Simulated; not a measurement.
Here is an unrelaxed guess for Y₂SiF₂.

```cif
data_structure
_symmetry_space_group_name_H-M 'P6_3/mmc'
_symmetry_Int_Tables_number 194
_cell_length_a 3.6981
_cell_length_b 3.6981
_cell_length_c 15.6352
_cell_angle_alpha 90.000
_cell_angle_beta 90.000
_cell_angle_gamma 120.000
_cell_volume 185.18
loop_
_atom_site_label
_atom_site_type_symbol
_atom_site_symmetry_multiplicity
_atom_site_Wyckoff_symbol
_atom_site_fract_x
_atom_site_fract_y
_atom_site_fract_z
_atom_site_occupancy
Y1 Y 4 f 0.66667 0.33333 0.82798 1
Si1 Si 2 a 0.00000 0.00000 0.50000 1
F1 F 4 f 0.33333 0.66667 0.60602 1
```

Theory: DFT PBE, scalar-relativistic, plane waves, PAW. Plane waves to 420 eV, a k mesh through Γ of 6×6×1 on the computed 10-atom cell and Gaussian smearing (0.10 eV); no spin polarisation.

The zero of energy is the elements' standard structures at the same level (F₂ as a molecule); no fitted shifts are applied.

Question: How far from equilibrium is it?

Answer: The pressure is 5.6 GPa (the mean over three directions, positive in compression), the largest force is 4.92 eV/Å, and the energy is −0.97 eV/atom against the elements. The shortest distance is 2.37 Å.

Question: Is it a good guess?

Answer: A poor one: relaxing gains about 1.3 eV/atom (the start's value is from the coarse mesh, so the gain is rough) in 33 ionic steps and ends at −2.28 eV/atom on the finer mesh. The symmetry stays P6_3/mmc (No. 194). The volume per atom grows by 32.5 %, from 18.5 to 24.5 Å³. The shortest distance goes from 2.37 Å (Y–F) to 2.44 Å (Y–F). The ratio c/a of the conventional cell changes by a factor of 1.22. Conventional cell: a = 3.806 Å, c = 19.553 Å. Y is surrounded by 3 F at 2.44 Å and 3 Si at 2.79 Å; Si has 6 Y at 2.79 Å; F has 3 Y at 2.44 Å.

The last run used a 12×12×2 mesh (in the run's order of axes) for its 10-atom cell and Gaussian smearing of 0.10 eV. No dispersion correction is applied, so the spacing and binding between layers, chains or molecules are poorly described. The relaxation can't lower the symmetry of the start, and the grade says only how near the guess is to its own end. Symmetry constrained the relaxation, so the result can be a saddle point. Another cell of Y2SiF2 relaxed alike, in P-3m1, lies 135 meV/atom lower, so this cell isn't the stable form at this level.

Wall-clock times, where recorded: PBE single point (3 runs, 10 atoms), 5.9 to 35 s each; PBE cell relaxation (4 runs, 5 to 10 atoms), 1.7 to 12 min each. They ran on one thread of Arm Neoverse N1. Launch command: `dft run input.yaml --threads 1 --pin off --max-ram 2560MiB --backend cpu --events-out ev --progress --plain --runs-dir out`. Each time covers all that its run computed. The hosts were shared, so the times are rough. The program was a development build.
